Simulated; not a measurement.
Steps from a short run of molecular dynamics on a 1×1×1 supercell (4 atoms) of Mg2TeS (ordering on zincblende), relaxed with r2SCAN; forces from r2SCAN, 4×4×4 mesh, Fermi-Dirac smearing of 0.112 eV, constant energy and volume (NVE), started at 1300 K. Computed, non-magnetic; the trajectory is short and the cell small, so nothing here is a converged average. The structure comes from a prototype and may be hypothetical.

Cell vectors in Å:
```
 2.1375  1.2341  7.0422
-2.1375  1.2341  7.0422
 0.0000 -2.4681  7.0422
```

**Question.** At 3 fs positions (Å), velocities (Å/fs) and forces (eV/Å) are
```
S   0.0126 -0.0189 -0.0414    0.0041 -0.0063 -0.0061   -0.1600  0.0982  0.2441
Te  0.0050  0.0013 10.6068    0.0017  0.0005 -0.0007   -0.0868  0.0561  0.0752
Mg -0.0311  0.0050 13.4024   -0.0103  0.0016  0.0017    0.1510 -0.0804 -0.0215
Mg -0.0117  0.0129  2.4556   -0.0038  0.0043  0.0102    0.0958 -0.0738 -0.2978
```
Where are the atoms one step (1.5 fs) later, and what forces do they feel?

**Answer.**
```
S   0.0187 -0.0283 -0.0505   -0.2357  0.1449  0.3515
Te  0.0075  0.0020 10.6057   -0.1316  0.0856  0.1143
Mg -0.0464  0.0074 13.4049    0.2218 -0.1173 -0.0348
Mg -0.0174  0.0193  2.4707    0.1456 -0.1132 -0.4311
```
The temperature goes from 1267.2 to 1227.6 K.

**Question.** At 6 fs the positions in Å are
```
S    0.025  -0.038  -0.059
Te   0.010   0.003  10.605
Mg  -0.062   0.010  13.407
Mg  -0.023   0.026   2.485
```
What are the forces, and how far does the free energy (smearing included) lie above that of step 0, with the atoms on their sites?

**Answer.** 12.2 meV an atom; forces in eV/Å:
```
S   -0.308   0.190   0.449
Te  -0.177   0.116   0.153
Mg   0.289  -0.152  -0.051
Mg   0.196  -0.154  -0.552
```

**Question.** At 12 fs positions (Å), velocities (Å/fs) and forces (eV/Å) are
```
S   0.0461 -0.0731 -0.0912    0.0031 -0.0057 -0.0047   -0.5574  0.3415  0.7525
Te  0.0193  0.0058 10.6008    0.0015  0.0006 -0.0006   -0.3535  0.2350  0.3007
Mg -0.1191  0.0172 13.4170   -0.0090  0.0010  0.0015    0.5218 -0.2633 -0.1312
Mg -0.0432  0.0489  2.5386   -0.0030  0.0036  0.0079    0.3891 -0.3132 -0.9220
```
Where are the atoms one step (1.5 fs) later, and what forces do they feel?

**Answer.**
```
S   0.0507 -0.0814 -0.0980   -0.6088  0.3722  0.8090
Te  0.0215  0.0066 10.5999   -0.3943  0.2624  0.3337
Mg -0.1325  0.0186 13.4191    0.5702 -0.2847 -0.1531
Mg -0.0474  0.0541  2.5500    0.4328 -0.3499 -0.9897
```
The temperature goes from 871.6 to 783.5 K.

**Question.** At 15 fs positions (Å), velocities (Å/fs) and forces (eV/Å) are
```
S   0.0548 -0.0896 -0.1042    0.0026 -0.0053 -0.0040   -0.6555  0.3999  0.8590
Te  0.0237  0.0075 10.5991    0.0014  0.0006 -0.0005   -0.4329  0.2880  0.3646
Mg -0.1453  0.0197 13.4211   -0.0084  0.0006  0.0013    0.6146 -0.3036 -0.1747
Mg -0.0513  0.0590  2.5606   -0.0025  0.0032  0.0067    0.4737 -0.3843 -1.0488
```
Where are the atoms one step (1.5 fs) later, and what forces do they feel?

**Answer.**
```
S   0.0584 -0.0974 -0.1099   -0.6976  0.4249  0.9028
Te  0.0258  0.0085 10.5983   -0.4689  0.3113  0.3932
Mg -0.1576  0.0205 13.4229    0.6551 -0.3201 -0.1959
Mg -0.0548  0.0636  2.5701    0.5114 -0.4161 -1.1001
```
The temperature goes from 694.9 to 607.6 K.

**Question.** At 21 fs the positions in Å are
```
S    0.066  -0.119  -0.123
Te   0.032   0.012  10.596
Mg  -0.191   0.021  13.427
Mg  -0.062   0.075   2.593
```
What are the forces, and how far does the free energy (smearing included) lie above that of step 0, with the atoms on their sites?

**Answer.** 90.1 meV an atom; forces in eV/Å:
```
S   -0.797   0.484   1.002
Te  -0.558   0.364   0.463
Mg   0.753  -0.357  -0.253
Mg   0.602  -0.491  -1.212
```

**Question.** At 24 fs positions (Å), velocities (Å/fs) and forces (eV/Å) are
```
S   0.0691 -0.1320 -0.1286    0.0005 -0.0041 -0.0014   -0.8406  0.5121  1.0457
Te  0.0349  0.0140 10.5956    0.0011  0.0008 -0.0002   -0.5998  0.3813  0.4938
Mg -0.2096  0.0202 13.4291   -0.0058 -0.0006  0.0004    0.7989 -0.3721 -0.2835
Mg -0.0647  0.0804  2.6027   -0.0004  0.0015  0.0025    0.6415 -0.5213 -1.2561
```
Where are the atoms one step (1.5 fs) later, and what forces do they feel?

**Answer.**
```
S   0.0696 -0.1379 -0.1303   -0.8562  0.5235  1.0612
Te  0.0364  0.0153 10.5954   -0.6144  0.3841  0.5047
Mg -0.2180  0.0191 13.4296    0.8164 -0.3777 -0.2960
Mg -0.0651  0.0824  2.6059    0.6542 -0.5299 -1.2699
```
The temperature goes from 251.6 to 206.0 K.

Time and hardware: the r2SCAN dynamics run behind this (4 atoms in its input) was stopped at its time limit after 7.7 min of wall time on 4 threads (processor not recorded). Command: `dft run input.yaml --threads 4 --pin off --max-ram 3686MiB --backend cpu --events-out ev --progress --plain --runs-dir out`. The program was a development build.
